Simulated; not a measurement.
input.yaml

```yaml
crystal:
  lattice:
    - [4.6344554618, 0.0, 0.0]
    - [-2.3172277309, 4.0135561626, 0.0]
    - [0.0, 0.0, 15.1359933953]
  atoms:
    - { symbol: K, position: [0.0, 0.0, 0.0] }
    - { symbol: K, position: [0.0, 0.0, 0.5] }
    - { symbol: K, position: [0.3333333333, 0.6666666667, 0.25] }
    - { symbol: K, position: [0.6666666667, 0.3333333333, 0.75] }
hamiltonian:
  xc: r2scan
  pseudopotentials:
    kind: paw
    paw:
      K: "pseudopotentials/K.paw"
basis:
  ecutwfc: 500
  fft_grid_basis: typed
kpoints:
  mp_grid: { grid: [9, 9, 3], shift: [0, 0, 0] }
magnetization:
  spin_polarized: false
scf:
  occupations: { method: fermi_dirac, width: 0.1 }
  lower_state_search: "off"
output:
  stress: true
```

Output

```
Engine: dft, x86_64-unknown-linux-gnu
Pseudopotentials: kind: paw
Pseudopotential: K, paw, valence charge 9, recommended cutoff 500 eV (meta_gga) 
Functional definition: r2SCAN
  parameter k0 = 0.174
  parameter k1 = 0.065
  parameter a1 = 4.9479
  exchange = r2scan_x(k0 = k0, k1 = k1, a1 = a1)
  correlation = r2scan_c
Crystal: 4 atoms, lattice volume = 281.539 Å³
Basis set: ecut = 500 eV, 7249 PW (Γ), exchange–correlation on 144×144×480 points (64 copies of the dense FFT grid, shifted against one another)
Bands: 22, of which v1, the nominal top of the filled ones, is band 18 counted from 1 (17 counted from 0)
Symmetry: 24 space group operations
Space group: P63/mmc (ITA 194), of the structure as read, at distance tolerance 6.6e-5 Å
k-points: 24 of 243
Non-local potential: K, projectors of the file, l = 0: 3, l = 1: 2, l = 2: 2
PAW form: soft (Blöchl's): semilocal exchange-correlation on the pseudo side does not see the compensation charge
PAW frozen core: K, regenerated for the run's functional (the file was generated under x = pbe(κ = 0.804, μ = 0.2195149727645171), c = pbe(β = 0.06672455060314922))
PAW one-centre angular grid: K, 302 points (default); XC on 160 Gauss nodes
Initial density: superposition of atomic densities (neutral atoms: chi_scale 0, normalization atom), corrected by the library's trained network
Initial wavefunctions: pseudopotential atomic-orbital guess
Functional: x = r2scan, c = r2scan; τ floored in thin density (d = 2e-4 eV/Å³)
SCF iter   1: F=-6169.931129 eV  HF=-6169.928304 eV  |F-HF|=2.83e-3  |Δ(HF+E_count)|=         —  Δρ=2.23e-3  dr2=5.42e-3  dr2_τ=5.57e-4  ethr=1.77e-3  ⟨swp⟩=6.5  Hψ=2568  notcnv=0
SCF iter   2: F=-6169.932629 eV  HF=-6169.931163 eV  |F-HF|=1.47e-3  |Δ(HF+E_count)|=   2.86e-3  Δρ=1.18e-3  dr2=1.81e-3  dr2_τ=7.34e-5  ethr=1.51e-5  ⟨swp⟩=2.9  Hψ=1301  notcnv=0
SCF iter   3: F=-6169.932931 eV  HF=-6169.932945 eV  |F-HF|=1.40e-5  |Δ(HF+E_count)|=   1.78e-3  Δρ=1.85e-4  dr2=2.57e-4  dr2_τ=2.04e-6  ethr=5.02e-6  ⟨swp⟩=2.9  Hψ=1138  notcnv=0
SCF iter   4: F=-6169.932957 eV  HF=-6169.932958 eV  |F-HF|=8.87e-7  |Δ(HF+E_count)|=   1.30e-5  Δρ=5.23e-5  dr2=1.57e-5  dr2_τ=1.87e-7  ethr=7.13e-7  ⟨swp⟩=3.0  Hψ=1014  notcnv=0
SCF iter   5: F=-6169.932890 eV  HF=-6169.932895 eV  |F-HF|=4.22e-6  |Δ(HF+E_count)|=   6.30e-5  Δρ=2.22e-5  dr2=4.48e-6  dr2_τ=2.79e-8  ethr=4.36e-8  ⟨swp⟩=3.0  Hψ=912  notcnv=0
SCF iter   6: F=-6169.932891 eV  HF=-6169.932891 eV  |F-HF|=1.73e-7  |Δ(HF+E_count)|=   3.32e-6  Δρ=5.43e-6  dr2=1.99e-7  dr2_τ=4.14e-9  ethr=1.24e-8  ⟨swp⟩=2.5  Hψ=858  notcnv=0
SCF iter   7: F=-6169.932891 eV  HF=-6169.932891 eV  |F-HF|=3.71e-8  |Δ(HF+E_count)|=   9.49e-8  Δρ=2.25e-6  dr2=4.76e-8  dr2_τ=2.32e-10  ethr=2.78e-10  ⟨swp⟩=4.5  Hψ=1626  notcnv=0
SCF 1 converged in 7 iterations: F = -6169.932891 eV  dr2 = 4.76e-8
SCF converged after 7 iterations
Free energy (F): -6169.932891 eV
Harris-Foulkes:  -6169.932891 eV  (|F-HF|=3.71e-8)
Internal energy: -6169.835894 eV  (E = F + TS)
E sigma→0 (E₀):  -6169.884392 eV
Entropy (-TS):   -0.096997 eV (-24.249 meV/atom)
Fermi energy:    2.005209 eV
--- Per-component energies (eV) ---
  E_band       = -590.105182
  E_kinetic    = 1009.515234
  E_local      = -2975.907240  (includes V_loc(G=0)·N_el)
  E_nonlocal   = 51.261250
  E_hartree    = 1058.864437
  E_xc         = -529.303473
  E_vxc        = -736.531419  (∫ρ·V_xc dr)
  E_paw        = -3151.664127  (= ΣΔE_a)
  E_vpaw       = -100.792946  (= ΣTr[D̂ρ^β])
  E_aug_tail   = -0.000009  (compensation charges beyond the density's cutoff)
  E_vtau       = 44.621582  (kinetic-family band-sum trace: ∫τ·v_τ [+ j·A + Jᵃ·Aᵃ] dr)
  E_ewald      = -1631.817225
  E_core_change = -0.784740  (= ΣΔE_core)
  E_smearing   = -0.096997  (= −TS)
  E_closure    = -0.000000  (closes the sum)
  Σ components = -6169.932891   (vs F -6169.932891, Δ=0.00e0)
--- Stress (GPa, compression-positive) ---
        0.338013      -0.000000      -0.000000
       -0.000000       0.338013      -0.000000
       -0.000000      -0.000000       0.408620
  P = ⅓ Tr σ = 0.3615 GPa (3.615 kbar)
```

Command:

```sh
dft run input.yaml --threads 1 --pin off --max-ram 3584MiB --backend cpu --events-out ev --progress --plain --runs-dir out
```

On 1 thread of Intel(R) Xeon(R) Platinum 8259CL CPU @ 2.50GHz (Skylake/Cascade Lake) (shared host) this took about 30 s of wall time and 30 s of CPU time.
